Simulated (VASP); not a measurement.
LiBH4:

```xyz
6
Lattice="3.3660 0.0000 0.0000 0.0000 3.3660 0.0000 0.0000 0.0000 5.8495" Properties=species:S:1:pos:R:3 pbc="T T T"
Li    1.6830    1.6830    2.9247
B     0.0000    0.0000    0.0000
H     0.0000    0.0000    4.1495
H     1.6830    0.0000    0.0000
H     0.0000    1.6830    0.0000
H     0.0000    0.0000    1.7000
```

The cell was built by a generator and needn't be a form met in nature.

| Property | Result |
| --- | --- |
| Program | VASP 6.6.1 |
| Task | relaxation of cell and atoms |
| Functional | PBE |
| Potentials or basis | VASP PAW PBE potentials, release 64 (Li_sv, B, H) |
| Cutoff | 600 eV |
| k mesh | 6 × 6 × 4 |
| Occupations | gaussian, width 0.1 eV |
| Spin | no spin polarisation |

At the start: pressure -16.5 GPa; volume 11.05 Å³/atom.

Question: How do energy, volume and symmetry change on relaxing?

Answer: Over 11 steps the energy falls by 362.0 meV/atom and the volume is 6.50 Å³/atom (-41.2 %); space group P4/mmm (No. 123, to 0.05 Å).

The path:
```
step  energy change (eV)  largest force (eV/Å)  pressure (GPa)  volume (Å³)
   1              0.0000                1.2838          -16.48        66.27
   2             -1.1662                1.1071          -14.59        55.96
   3             -2.0313                0.0042           -6.02        44.93
   4             -2.0771                0.8399            0.71        41.01
   5             -2.0868                0.5236           -1.83        42.29
   6             -2.0867                0.6196           -1.06        41.88
   7             -2.1380                0.2885           -1.17        40.89
   8             -2.1681                0.0043           -0.93        39.74
   9             -2.1699                0.1236           -0.66        39.25
  10             -2.1702                0.0912           -0.74        39.38
  11             -2.1718                0.0362            0.11        38.98
```

Final structure:
```
Li B H
1.0
     2.78359    0.00000    0.00000
     0.00000    2.78359    0.00000
     0.00000    0.00000    5.03070
Li B H
1 1 4
Cartesian
  1.3918 1.3918 2.5154
  2.7836 0.0000 5.0307
  0.0000 0.0000 3.6311
  1.3918 0.0000 5.0307
  2.7836 1.3918 5.0307
  0.0000 0.0000 1.3996
```

Caveat: the cutoff is under 1.25 times the usual one of these potentials, so pressure, stress and relaxed cells hold a basis-set (Pulay) error; the volume moved by over 15 % at a fixed basis, so the end points are rough.

The PBE cell relaxation behind this (6 atoms in its input) took 3 min (wall time) on one MPI rank of Intel Xeon Platinum 8488C (Sapphire Rapids). Launch command: `mpirun -np 1 vasp_std > vasp.out`. The host was shared, so the time is rough.
